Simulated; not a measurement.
## What settings do to one calculation: Ge started on a P site next to a P vacancy in wurtzite AlP, 31 atoms, charge 0

unnamed code (PAW, plane waves), atoms fixed. The base input:

```yaml
crystal:
  lattice:
    - [7.723336, 0.000000, 0.000000]
    - [0.000000, 13.377212, 0.000000]
    - [0.000000, 0.000000, 6.337990]
  atoms:
    - { symbol: Al, position: [0.000204, 0.168160, 0.996150] }
    - { symbol: Al, position: [0.494997, 0.163654, 0.994612] }
    - { symbol: Al, position: [0.258187, 0.414766, 0.996091] }
    - { symbol: Al, position: [0.993487, 0.669304, 0.997186] }
    - { symbol: Al, position: [0.763896, 0.420269, 0.988860] }
    - { symbol: Al, position: [0.506583, 0.665351, 0.003501] }
    - { symbol: Al, position: [0.251745, 0.919273, 0.998596] }
    - { symbol: Al, position: [0.745036, 0.914764, 0.003116] }
    - { symbol: Al, position: [0.247861, 0.083354, 0.495374] }
    - { symbol: Al, position: [0.003591, 0.334791, 0.500834] }
    - { symbol: Al, position: [0.751798, 0.082681, 0.504110] }
    - { symbol: Al, position: [0.516236, 0.328184, 0.478501] }
    - { symbol: Al, position: [0.246423, 0.583531, 0.501159] }
    - { symbol: Al, position: [0.994418, 0.835103, 0.503667] }
    - { symbol: Al, position: [0.756105, 0.584742, 0.498322] }
    - { symbol: Al, position: [0.492436, 0.831927, 0.503259] }
    - { symbol: P, position: [0.496481, 0.167741, 0.380557] }
    - { symbol: P, position: [0.996600, 0.668212, 0.378432] }
    - { symbol: P, position: [0.743907, 0.416106, 0.372540] }
    - { symbol: P, position: [0.497563, 0.668833, 0.374442] }
    - { symbol: P, position: [0.250516, 0.911696, 0.379084] }
    - { symbol: P, position: [0.746260, 0.917265, 0.374463] }
    - { symbol: P, position: [0.250389, 0.079745, 0.876482] }
    - { symbol: P, position: [0.004276, 0.332143, 0.886734] }
    - { symbol: P, position: [0.750609, 0.084519, 0.867255] }
    - { symbol: P, position: [0.501889, 0.336188, 0.874645] }
    - { symbol: P, position: [0.246186, 0.582812, 0.881476] }
    - { symbol: P, position: [0.993575, 0.831587, 0.872783] }
    - { symbol: P, position: [0.748299, 0.585530, 0.886574] }
    - { symbol: P, position: [0.509897, 0.838400, 0.879514] }
    - { symbol: Ge, position: [0.254898, 0.419069, 0.367231] }
kpoints:
  mp_grid: { grid: [2, 2, 2], shift: [0.5, 0.5, 0.5] }
hamiltonian:
  xc: pbesol
scf:
  occupations: { method: fermi_dirac, width: 0.01 }
output:
  forces: true
  eigenvalues: true
  stress: true
  populations: true
```

Command:

```sh
dft run in.yaml --threads 7 --pin off --max-ram 13300MiB --runs-dir r --events-out ev --progress --plain
```

It converged in 8 iterations and 7.5 s of wall time on 7 threads of a Neoverse-V2 processor, on a host shared with other runs; peak host memory 1.6 GiB; largest force component 1.54 eV/Å, pressure 0.37 GPa. The cutoff was the default, 420 eV. The base isn't a converged reference: it has few k points, and its atoms are unrelaxed. Each run below changes the keys shown and caps the iterations.

```csv
run,changed,ending,iterations,free energy less the base (meV per atom),rms change of forces (eV/Å),change of pressure (GPa),"wall time (s, shared host)"
1,"dispersion d4, accuracy high, max_iter 80",converged,11,other zero,0.004,-1.28,6.8 CPU
2,"accuracy low (cutoff and grids as in the base), max_iter 90",converged,8,0.0,0.000,0.00,5.4 CPU
3,"occupations gaussian, mixing beta 0.6, max_iter 50",converged,8,0.0,0.000,0.00,5.9 CPU
4,"dispersion d3bjatm, ecutrho_ratio 2, max_iter 50",converged,8,other zero,0.005,-1.71,4.3 CPU
5,"xc_grid 1 (2 is the default), max_iter 80",converged,8,0.0,0.001,0.00,5 CPU
6,"dr2_threshold 1e-05, max_iter 90",converged,7,0.0,0.000,0.00,5.4 CPU
```

«Other zero»: another functional, charge or dispersion term moves the zero of energy, so the difference says nothing of accuracy.

Which changes leave the result alone, and which of the same physical model moves the forces most?

The forces move by under 0.002 eV/Å in runs 2, 3, 5, 6. Among the runs with the same functional, charge and dispersion term, none moves them by over 0.01 eV/Å.
